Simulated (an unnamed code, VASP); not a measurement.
# Cross-check of Si28C27 (start site: Si_i (6-fold void)) between VASP and the unnamed code, part 2 of 2

Wanted: the spread between two codes on one cell, functional and k mesh. The cell is taken from a series of runs on this material, whose earlier steps may have relaxed, scaled, displaced or heated it; both programs get it as it stands.

VASP 6.6.1 and the unnamed code.

So far: Set-up; the unnamed code: single point, PBE.

## Step 3: VASP: single point, PBE

Level of this step: PBE; plane waves and PAW (Si, C) (VASP).

The same cell, functional, mesh and smearing now go to VASP, with its own data sets.

Lines of VASP's logs that name or quote its potential files are left out.

The input, INCAR:

```
SYSTEM = Si28C27
PREC = Accurate
ENCUT = 520
EDIFF = 1E-06
NELM = 120
ISMEAR = -1
SIGMA = 0.01
LREAL = Auto
ALGO = Normal
GGA = PE
NBANDS = 148
LORBIT = 11
LWAVE = .FALSE.
LCHARG = .FALSE.
ISIF = 2
LASPH = .TRUE.
GGA_COMPAT = .FALSE.
EFERMI = MIDGAP
```

The input, POSCAR:

```
Si28C27
1.0
    0.0000000000      6.5690847902      6.5690847902
    6.5690847902      0.0000000000      6.5690847902
    6.5690847902      6.5690847902      0.0000000000
Si C
28 27
Direct
    0.9987496286      0.9935920703      0.0028403058
    0.9970701388      0.9991666395      0.3328904295
    0.9942579960      0.9984491835      0.6695428473
    0.0006556390      0.3282897113      0.0034598203
    0.9970655426      0.3315666825      0.3328891492
    0.0045169817      0.3230098248      0.6633933368
    0.9987574189      0.6655054939      0.0028312142
    0.9981203595      0.6643110517      0.3339429414
    0.0045244639      0.6697704577      0.6633854846
    0.3338048237      0.9912648101      0.0044069166
    0.3337149598      0.9984439095      0.3300801956
    0.3337876318      0.9783240859      0.6696325403
    0.3338146468      0.3312199850      0.0043927156
    0.3275672706      0.3230157119      0.3403414787
    0.2995269249      0.4768310856      0.6353126960
    0.3350668227      0.6588001477      0.0080158761
    0.3275717348      0.6697580568      0.3403383101
    0.3337885026      0.6789509204      0.6696212200
    0.6652838277      0.9971535759      0.0011002614
    0.6670156946      0.9935929617      0.3345786351
    0.6685944764      0.9912642342      0.6696211525
    0.6675587934      0.3275282340      0.0033786435
    0.6676421723      0.3282937406      0.3364660542
    0.6685932555      0.3312159954      0.6696203667
    0.6675577784      0.6622240755      0.0033764546
    0.6670156566      0.6655047042      0.3345754817
    0.6721786567      0.6588038186      0.6708989809
    0.2995087004      0.2490210600      0.6353051505
    0.0833084355      0.0800004127      0.0827903619
    0.0813418628      0.0810918844      0.4171685970
    0.0811389390      0.0726420238      0.7549641659
    0.0833158679      0.4145889786      0.0827867189
    0.0791912200      0.4149510110      0.4150222747
    0.0852406691      0.4127265175      0.7499991525
    0.0847170185      0.7448825829      0.0862047048
    0.0791947415      0.7515267072      0.4150128283
    0.0811390109      0.7519483935      0.7549625607
    0.4157885612      0.0821397065      0.0806269903
    0.4191331274      0.0726395284      0.4169834333
    0.4234728421      0.0501020938      0.7592904414
    0.4181124098      0.4094060310      0.0904440609
    0.4142014254      0.4127247889      0.4210251142
    0.4234852299      0.4278362144      0.7592823916
    0.4181116275      0.7427297768      0.0904345458
    0.4191366486      0.7519404237      0.4169668545
    0.4235350013      0.7388910488      0.7593656302
    0.7498137988      0.0778941014      0.0856383585
    0.7469715142      0.0800028490      0.4191264758
    0.7448123538      0.0821384113      0.7516072055
    0.7504357852      0.4120051922      0.0862463388
    0.7469699784      0.4145926071      0.4191271750
    0.7546151487      0.4094122928      0.7539344580
    0.7498179405      0.7473434627      0.0856320349
    0.7503763866      0.7448814055      0.4205488058
    0.7546175014      0.7427285447      0.7539266661
```

The input, KPOINTS:

```
Automatic mesh
0
Gamma
1 1 1
0 0 0
```

PAW data sets: Si and C (PBE family, release 64).

Run with:

```sh
> export OMP_NUM_THREADS=3
> mpirun -np 1 vasp_gam
```

Numbers of over 12 decimals in the logs are rounded to 6 here.

Output:

```text
[banner, memory and clock lines left out]
running    1 mpi-ranks, on    1 nodes
[...]
Offloading initialized ...    1 GPUs detected
[...]
LDA part: xc-table for (Slater+PW92), standard interpolation
 POSCAR, INCAR and KPOINTS ok, starting setup
[...]
entering main loop
       N       E                     dE             d eps       ncg     rms          rms(c)
DAV:   1     0.131140735096E+04    0.13114E+04   -0.11615E+05   296   0.143E+03
DAV:   2    -0.309274886629E+03   -0.16207E+04   -0.15154E+04   388   0.285E+02
DAV:   3    -0.441046729878E+03   -0.13177E+03   -0.12997E+03   352   0.794E+01
DAV:   4    -0.444518694598E+03   -0.34720E+01   -0.34483E+01   352   0.141E+01
[...]
DAV:  14    -0.390599461373E+03   -0.45393E-05   -0.71435E-06   352   0.634E-03    0.595E-03
DAV:  15    -0.390599462616E+03   -0.12431E-05   -0.13004E-06   200   0.320E-03    0.202E-03
DAV:  16    -0.390599463115E+03   -0.49902E-06   -0.69036E-07   184   0.196E-03
   1 F= -.39059946E+03 E0= -.39059946E+03  d E =0.000000E+00
```

OUTCAR, selected parts (step 3):

```text
  Total       28.7047706     22.0790263     28.6863995     -0.0164495     -0.0291716     16.7295451
  in kB       81.1185286     62.3944415     81.0666128     -0.0464856     -0.0824377     47.2770223
  external PRESSURE =      74.8598610 kB  Pullay stress =       0.0000000 kB

 POSITION                                       TOTAL-FORCE (eV/Angst)
 -----------------------------------------------------------------------------------
      6.54565      6.57953     13.08786        -0.000303      0.001168      0.002377
      8.75040      8.73662     13.11345        -0.003527      0.001306     -0.003047
     10.95718     10.92965     13.09026         0.001525     -0.002680     -0.001090
      2.17929      0.02703      2.16087        -0.004828     -0.002630      0.004999
      4.36487      8.73659      8.72790         0.003180      0.000605      0.003505
      6.47977      4.38756      2.15155         0.001238      0.005016      0.007154
      4.39036      6.57952     10.93268         0.000123      0.002147      0.000438
      6.55762      8.75044     10.92065         0.002410      0.004850      0.000636
      8.75761      4.38756      4.42950        -0.006167      0.004945     -0.003196
      6.54065      2.22174      8.70449        -0.005216     -0.007812      0.005395
      8.72719      4.36053      8.75106         0.001515      0.003072     -0.000849
     10.82557      6.59155      8.61937         0.009417      0.004727      0.011632
      2.20467      2.22171      4.36867        -0.004946     -0.006898      0.005801
      4.35765      4.38755      4.27373         0.002813      0.006590      0.001361
[...]
-----------------------------------------------------------------------------------
    total drift:                               -0.001828      0.004606     -0.007235

  FREE ENERGIE OF THE ION-ELECTRON SYSTEM (eV)
  ---------------------------------------------------
  free  energy   TOTEN  =      -390.5994631147 eV

  energy  without entropy=     -390.5994631147  energy(sigma->0) =     -390.59946311

[... 2 further parts left out ...]
[key lines of the parts left out:]
E-fermi :   9.9045
```

The run ends at a pressure of 7.49 GPa, with forces up to 0.035 eV/Å.

## Step 4: Differences

Known differences besides the potentials themselves: the cutoff is 420 eV in the unnamed code and 520 eV in VASP (PREC = Accurate, projectors in real space). Total energies have different zeros and are not compared.

Compared:

| quantity | unnamed code | VASP | difference |
| --- | --- | --- | --- |
| gap on the k mesh (eV) | 1.556 | 1.554 | +0.002 |

The largest component of a force difference here is 26 meV/Å. A gap on the mesh is an upper bound, since the band edges may lie between its points.

## Step 5: Results

```json
{
 "difference in gap on the k mesh (single point, PBE)": "0.0016 eV"
}
```

**Reading.** The difference in gap on the k mesh is 0.0016 eV (single point, PBE), within the 0.08 eV picked in this series as the mark of a large difference. Such differences can come from data sets, numerical settings and the points named under the comparisons, not from the functional's error against experiment.

[Lines on the potential files, build, host, timing and source positions are cut from VASP's logs without a mark.]

[Logs are printed without paths, hosts, clocks, repeated set-up lines and the standing remarks that a program may print on its own settings, such as how far it seeks lower states.]

[Hosts, paths, dates, database ids (printed as entryN), source tags and the programs' standing remarks are cut or masked in the printed files.]

[VASP runs that did not converge can be left out without a line of their own.]
